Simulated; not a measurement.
Computed properties of SrTe

```
CELL_PARAMETERS angstrom
5.69337 0.00000 0.00000
-2.84668 4.93060 0.00000
0.00000 0.00000 6.65382
ATOMIC_POSITIONS crystal
Sr 0.33333 0.66667 0.93800
Sr 0.66667 0.33333 0.43800
Te 0.33333 0.66667 0.43800
Te 0.66667 0.33333 0.93800
```

Atom numbers follow the list: Sr1, Sr2, Te3, Te4.

The conventional cell has a = 5.693 Å, b = 5.693 Å, c = 6.654 Å, α = 90.00°, β = 90.00°, γ = 120.00°. Sr (atom 1) is surrounded by 5 Te at 3.29 to 3.33 Å. Te (atom 3) has 5 Sr at 3.29 to 3.33 Å as nearest neighbours.

The structure comes from a relaxation in the same program, started in the wurtzite type, and has space group P6_3/mmc. Whether it is a known phase or the ground state wasn't checked. The relaxation left the symmetry of that type.

Spin–orbit coupling is left out, though it moves levels of the heavy atoms by tenths of an eV or more.

Levels of theory: DFT, PBE, all-electron LAPW, scalar-relativistic; DFT, PBE, PAW with the program's default frozen-core files, scalar-relativistic; DFT, PBE, all-electron PAW with datasets made for the crystal, scalar-relativistic.

For LAPW: a Γ-centred 10×10×6 k mesh, Fermi–Dirac smearing of 0.05 eV, basis error target 1 meV/atom, no spin polarisation. PAW takes a cutoff of 420 eV at this cell. The crystal-made all-electron datasets (AE datasets) take a cutoff of 220 eV at this cell. The runs share mesh, smearing and spin set-up. Values come from LAPW unless marked.

No spin–orbit coupling: at heavy atoms the gradients can be off by tens of per cent for that reason.

```
Band gap                                    : 2.17 eV, indirect from Γ to K (0.333, 0.333, 0)
Smallest direct gap on the path             : 2.27 eV
Field gradients Vzz (crystal-made datasets) : Sr1 -2.21 (η = 0.00), Te3 -0.52 (η = 0.00) in 10²¹ V/m²
Volume per atom                             : 46.70 Å³
Pressure at this cell                       : 0.00 GPa
```

**Question.** Give the computed value. Bader charges (from the PAW run).

**Answer.** Sr1 +1.44, Te3 -1.44 e.

**Question.** Give the computed value. Löwdin charges (with 0.47 e of the cell spilling out of the atomic basis, so their sizes and signs hang on that basis).

**Answer.** Sr1 1.55, Te3 -1.31 e.

Time and hardware: 3 timed runs behind this (inputs of 4 atoms) took 35 to 55 s of wall time each, on one thread of Intel Xeon 6975P-C (Granite Rapids). Launch command: `dft run input.yaml --threads 1 --pin off --max-ram 3072MiB --backend cpu --events-out ev --progress --plain --runs-dir out`. The hosts were shared, and the program was a development build.
